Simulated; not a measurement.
## Eigenvalues along a path: RuN (rocksalt type)

```yaml
crystal:
  lattice:
    - [0.00000, 1.86458, 1.86458]
    - [1.86458, 0.00000, 1.86458]
    - [1.86458, 1.86458, 0.00000]
  atoms:
    - { symbol: Ru, position: [0.00000, 0.00000, 0.00000] }
    - { symbol: N, position: [0.50000, 0.50000, 0.50000] }
```

The cell comes from a relaxation on PAW files under the same functional, begun from a prototype that needn't be the stable phase.

All numbers are PBE results (scalar-relativistic) from the program, with a Γ-centred 17×17×17 k mesh, Fermi–Dirac smearing of 0.08 eV, no spin polarisation. Methods: LAPW: all electrons, basis error target 1 meV/atom.

This run: volume at 0.65 of the series' base cell.

The structure type is held throughout; the real material can change phase at far lower pressure.

Path points, in fractions of the reciprocal vectors: Γ (0.000, 0.000, 0.000), X (0.500, 0.000, 0.500), U (0.625, 0.250, 0.625), K (0.375, 0.375, 0.750), L (0.500, 0.500, 0.500), W (0.500, 0.250, 0.750). The distance column jumps between branches of the path. Levels in eV from the Fermi level; bands 15 to 23, counted from the lowest band of the run. The gap is zero, the pressure 347.4 GPa.

```
# k(1/Å) point b15 b16 b17 b18 b19 b20 b21 b22 b23
0.000 Γ -22.06 -6.19 -6.19 -6.19 -4.81 -4.81 -4.81 -4.02 -4.02
0.211 - -21.87 -7.01 -6.57 -6.57 -6.40 -4.17 -4.17 -3.94 -1.76
0.421 - -21.36 -9.25 -7.02 -7.02 -6.96 -3.73 -2.98 -2.98 0.61
0.632 - -20.74 -10.90 -7.70 -7.22 -7.22 -3.40 -1.69 -1.69 2.53
0.842 - -20.35 -11.62 -8.47 -7.15 -7.15 -2.98 -0.57 -0.57 3.93
1.053 - -20.43 -11.24 -9.15 -6.84 -6.84 -2.55 0.14 0.14 4.88
1.264 - -20.81 -10.12 -9.68 -6.39 -6.39 -2.15 0.33 0.33 5.28
1.474 - -21.17 -10.00 -8.94 -5.97 -5.97 -1.87 0.19 0.19 5.07
1.685 X -21.31 -10.12 -8.42 -5.78 -5.78 -1.77 0.08 0.08 4.82
1.759 - -21.29 -10.12 -8.44 -5.92 -5.78 -1.60 0.06 0.09 4.82
1.834 - -21.23 -10.13 -8.49 -6.28 -5.77 -1.15 0.01 0.12 4.80
1.908 - -21.13 -10.17 -8.57 -6.76 -5.73 -0.51 -0.07 0.16 4.76
1.983 - -20.99 -10.24 -8.68 -7.29 -5.65 -0.19 0.22 0.22 4.70
2.057 - -20.82 -10.35 -8.81 -7.83 -5.51 -0.33 0.27 1.02 4.61
2.132 - -20.62 -10.52 -8.96 -8.35 -5.28 -0.51 0.32 1.85 4.49
2.206 - -20.40 -10.75 -9.11 -8.84 -4.97 -0.71 0.36 2.70 4.35
2.281 U -20.16 -11.01 -9.30 -9.26 -4.58 -0.94 0.38 3.55 4.17
3.312 K -20.16 -11.01 -9.30 -9.26 -4.58 -0.94 0.38 3.55 4.17
3.536 - -19.40 -11.94 -10.40 -9.67 -3.04 -1.74 0.29 3.48 5.90
3.759 - -18.83 -12.66 -11.05 -9.90 -2.65 -1.51 -0.10 2.70 7.47
3.982 - -18.84 -12.64 -11.19 -9.86 -3.58 -1.02 -0.72 1.97 7.54
4.206 - -19.47 -11.75 -10.80 -9.50 -4.44 -1.84 -1.50 1.03 6.05
4.429 - -20.38 -10.31 -9.90 -8.84 -5.18 -3.15 -2.35 -0.17 3.63
4.653 - -21.24 -8.61 -8.51 -7.91 -5.73 -4.35 -3.26 -1.48 0.89
4.876 - -21.84 -6.95 -6.87 -6.68 -6.07 -5.05 -4.19 -2.88 -1.83
5.099 Γ -22.06 -6.19 -6.19 -6.19 -4.81 -4.81 -4.81 -4.02 -4.02
5.282 - -21.91 -6.82 -6.48 -6.48 -5.60 -5.60 -4.39 -2.66 -2.66
5.464 - -21.50 -7.99 -7.70 -7.70 -5.42 -5.42 -3.78 -0.82 -0.82
5.647 - -20.85 -9.29 -8.91 -8.91 -4.84 -4.84 -3.19 1.09 1.09
5.829 - -20.04 -10.59 -9.94 -9.94 -4.07 -4.07 -2.54 3.00 3.00
6.011 - -19.15 -11.82 -10.75 -10.75 -3.20 -3.20 -1.73 4.81 4.81
6.194 - -18.26 -12.93 -11.34 -11.34 -2.35 -2.35 -0.75 6.36 6.36
6.376 - -17.48 -13.83 -11.70 -11.70 -1.71 -1.71 0.28 6.04 7.46
6.559 L -17.13 -14.22 -11.82 -11.82 -1.47 -1.47 0.82 5.32 7.87
6.707 - -17.30 -14.10 -11.75 -11.65 -1.62 -1.48 0.74 5.59 7.74
6.856 - -17.73 -13.76 -11.53 -11.25 -1.96 -1.53 0.53 6.07 7.35
7.005 - -18.28 -13.26 -11.18 -10.76 -2.31 -1.68 0.33 5.90 6.76
7.154 - -18.84 -12.66 -10.73 -10.32 -2.51 -1.93 0.22 5.27 6.01
7.303 - -19.32 -12.04 -10.26 -10.01 -2.53 -2.18 0.21 4.54 5.19
7.452 - -19.70 -11.46 -9.90 -9.84 -2.39 -2.29 0.20 3.88 4.40
7.601 - -19.93 -11.00 -9.76 -9.75 -2.21 -2.21 0.14 3.41 3.82
7.750 W -20.01 -10.80 -9.74 -9.74 -2.13 -2.13 0.09 3.23 3.60
7.855 - -20.07 -10.65 -9.90 -9.55 -2.76 -1.54 0.09 2.90 3.84
7.961 - -20.24 -10.23 -10.01 -9.34 -3.41 -1.02 0.09 2.37 4.14
8.066 - -20.47 -10.09 -9.58 -9.12 -4.03 -0.60 0.09 1.72 4.38
8.171 - -20.73 -10.13 -8.91 -8.76 -4.60 -0.30 0.09 0.97 4.56
8.276 - -20.96 -10.14 -8.71 -7.84 -5.09 -0.10 0.08 0.14 4.69
8.382 - -21.15 -10.14 -8.56 -6.91 -5.46 -0.71 0.01 0.08 4.77
8.487 - -21.27 -10.12 -8.45 -6.12 -5.70 -1.45 0.07 0.08 4.81
8.592 X -21.31 -10.12 -8.42 -5.78 -5.78 -1.77 0.08 0.08 4.82
```

The run behind this (2 atoms in its input) took 35 s of wall time on one thread of Arm Neoverse V1, with a peak memory of 0.52 GiB. The command was `dft run input.yaml --threads 1 --pin off --max-ram 2048MiB --backend cpu --events-out ev --progress --plain --runs-dir out`. The host was shared, and the program was a development build.
